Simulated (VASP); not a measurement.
The system is AlGa3N2.

```
Al Ga N
1.0
     5.14705    0.00000    0.00000
    -2.57352    4.45747    0.00000
     0.00000    0.00000    4.22271
Al Ga N
1 3 2
Direct
  0.00000 0.00000 0.50000
  0.50000 0.00000 0.00000
  0.00000 0.50000 0.00000
  0.50000 0.50000 0.00000
  0.66667 0.33333 0.29300
  0.33333 0.66667 0.70700
```

The cell was built by a generator and needn't be a form met in nature.

```yaml
Program: VASP 6.6.1
Task: relaxation of cell and atoms
Functional: PBE
Potentials_or_basis: VASP PAW PBE potentials, release 64 (Al, Ga_d, N)
Cutoff: 520 eV
k_mesh: 3 × 3 × 3
Occupations: gaussian, width 0.15 eV
Spin: no spin polarisation
```

At the start: pressure 6.9 GPa; volume 16.15 Å³/atom.

**Question.** How do energy, volume and symmetry change on relaxing?

**Answer.** Over 13 steps the energy falls by 249.7 meV/atom and the volume is 15.94 Å³/atom (-1.3 %); space group P-3m1 (No. 164, to 0.05 Å).

The path:
```csv
step,energy change (eV),largest force (eV/Å),pressure (GPa),volume (Å³)
1,0.0000,0.5068,6.90,96.88
2,-0.6143,0.6018,-3.37,106.68
3,-0.6289,0.7395,-4.60,108.38
4,-0.9721,0.1588,-2.51,104.27
5,-1.2614,0.2251,0.02,99.61
6,-1.3219,0.8145,6.21,88.86
7,-1.4576,0.3581,2.67,93.98
8,-1.4577,0.4182,3.27,93.38
9,-1.4087,0.1455,-2.77,97.05
10,-1.4942,0.1634,0.64,94.89
11,-1.4942,0.1664,0.40,94.95
12,-1.4943,0.1546,0.56,94.92
13,-1.4983,0.0686,-0.19,95.64
```

Final structure:
```xyz
6
Lattice="5.9201 0.0000 0.0000 -2.9600 5.1270 0.0000 0.0000 0.0000 3.1509" Properties=species:S:1:pos:R:3 pbc="T T T"
Al    0.0000    0.0000    1.5755
Ga    2.9600    0.0000    0.0000
Ga   -1.4800    2.5635    0.0000
Ga    1.4800    2.5635    0.0000
N     2.9600    1.7090    0.8888
N     0.0000    3.4180    2.2621
```

Caveat: the k mesh is coarse (spacing up to 0.50 Å⁻¹), so the values aren't converged.

Time and hardware: the PBE cell relaxation behind this (6 atoms in its input) needed 71 s of wall time on 2 MPI ranks of Intel Xeon Platinum 8488C (Sapphire Rapids). The command was `mpirun -np 2 vasp_std > vasp.out`. The host was shared with other jobs, which can slow a run.
